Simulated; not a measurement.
# Lattice dynamics at Γ of SrGeO3 (cubic perovskite)

Perturbation theory with PBEsol in a PAW code on the PBEsol cell, ground state and force constants on a 6×6×6 mesh. Values at 0 K without nuclear motion; spin polarisation is off, and the phase may be a hypothetical one.

The symmetry is Pm-3m (No. 221, cubic); conventional cell a = 3.803 Å, 11.00 Å³ an atom. Sr is surrounded by 12 O at 2.69 Å; Ge is surrounded by 6 O at 1.90 Å; O is surrounded by 2 Ge at 1.90 Å and 4 Sr at 2.69 Å.

```
Sr Ge O
1.0
     3.80335    0.00000    0.00000
     0.00000    3.80335    0.00000
     0.00000    0.00000    3.80335
Sr Ge O
1 1 3
Direct
  0.00000 0.00000 0.00000
  0.50000 0.50000 0.50000
  0.50000 0.50000 0.00000
  0.50000 0.00000 0.50000
  0.00000 0.50000 0.50000
```

Optical modes without the longitudinal term:
```
ω (cm⁻¹)  degeneracy  IR intensity, summed over the level ((D/Å)²/amu)
     169           3                                             10.48
     252           3                                             59.43
     260           3                                              0.00
     600           3                                             41.36
```

The zone-centre optical frequencies run from 169 to 600 cm⁻¹, none imaginary (the rest of the zone wasn't tested). With the long-range field the highest mode reaches 730 cm⁻¹. The program warns that the force constants, and all that is formed from them, aren't settled on this k mesh. Of the real levels 3 are infrared active, the strongest at 252 cm⁻¹.

ε∞: 4.99 in all directions. With the ions relaxed, ε⁰ is 23.3 in all directions. Born charges, averaged over directions: Sr +2.59, Ge +4.56, O -2.38 e.

For comparison, on the r2SCAN cell the mean ε∞ is 4.28 with r2SCAN (ground state on 6×6×6; least gap 0.95 eV), 4.89 with PBE (ground state on 6×6×6; least gap 0.30 eV).

The runs are scalar-relativistic, without spin-orbit coupling.

Run times: 8 timed runs behind this took 0.69 to 16 s of wall time each (median 3.1 s), on 4 threads of Intel Xeon 6975P-C (Granite Rapids). Among them: PBE band structure (5 atoms), 0.69 s; r2SCAN single point (5 atoms), 0.94 s; PBEsol relaxation (5 atoms), 2.6 s; PBE relaxation (5 atoms), 2.8 s; r2SCAN relaxation (5 atoms), 3.4 s; PBEsol phonon run, 16 s. Launch command: `dft run input.yaml --threads 4 --pin off --max-ram 7372MiB --backend cpu --events-out ev --progress --plain --runs-dir out`. This isn't a like-for-like benchmark. The hosts were shared, and the program was a development build.
